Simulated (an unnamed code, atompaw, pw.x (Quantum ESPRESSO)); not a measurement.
# Zr (Z = 40): does the PAW (atompaw) potential hold in the solid?

* Element: zirconium (Zr)
* Generator: atompaw 4.2.0.5
* Type: PAW
* Functional: PBEsol
* Relativity: scalar-relativistic
* Frozen core: [Ar] 3d10 4s2
* Valence charge: 10
* Reference configuration: 4p6 4d2 5s2 5p0
* Partial waves: 5s (bound): rc 3.00 bohr; 5s channel at 1.25 Ry: rc 3.00 bohr; 4p (bound): rc 2.25 bohr; 5p (bound, empty): rc 3.00 bohr; 4d (bound): rc 3.00 bohr; 4d channel at 0.25 Ry: rc 1.90 bohr; 4f channel at 0.15 Ry: rc 3.00 bohr
* Local potential: bessel scheme, radius 2.80 bohr
* Core correction: smooth core density matched at 2.90 bohr
* Augmentation charge: besselshape compensation charge, radius 2.45 bohr; PAW radius 3.00 bohr; waves and projectors: custom rrkj gramschmidtortho

Crystal test: bcc Zr in pw.x 7.5, no spin, 13³ k-points, Fermi–Dirac smearing 0.01 Ry, cutoffs 40/400 Ry. The reference is all-electron LAPW (unnamed code) with the same functional, mesh and smearing; V0 and B0 come from Birch–Murnaghan fits to the pressures at five volumes. Errors are pseudo minus all-electron; Δ is the rms difference of the E(V) curves that follow from these fits, minima aligned, over ±6 % about the mean V0. Mesh and smearing are coarse, so the numbers serve the comparison and aren't converged zero-temperature values; the lattice is a test structure that the element need not adopt.

```csv
V (Å³/atom),P all-electron (GPa),P pseudo (GPa)
21.067,4.13,4.72
21.622,1.50,2.03
22.176,-0.86,-0.40
22.730,-2.98,-2.77
23.285,-4.88,-4.57
```

All-electron: a0 = 3.529 Å (V0 = 21.97 Å³/atom), B0 = 92.2 GPa.

Pseudopotential: mean pressure error (GPa): +0.42; a0 (Å): 3.534; a0 error (%): +0.15; B0 error (%): +2.5; Δ (meV/atom): 2.1.

Problem. At the middle volume, how do free energy and pressure move when the wave cutoff is lowered (ecutrho held at 400 Ry)?

Solution.

```
cutoff (Ry)  shift of F (meV/atom)  shift of P (GPa)
         18                 +262.2             -0.52
         24                  +38.6             -1.38
         32                   +1.9             +0.09
```

The run at the middle volume (84 k-points, 8 iterations) took about 15 s on one core of a shared host (Intel(R) Xeon(R) Platinum 8488C, 96 threads, 744 GiB, load 27).
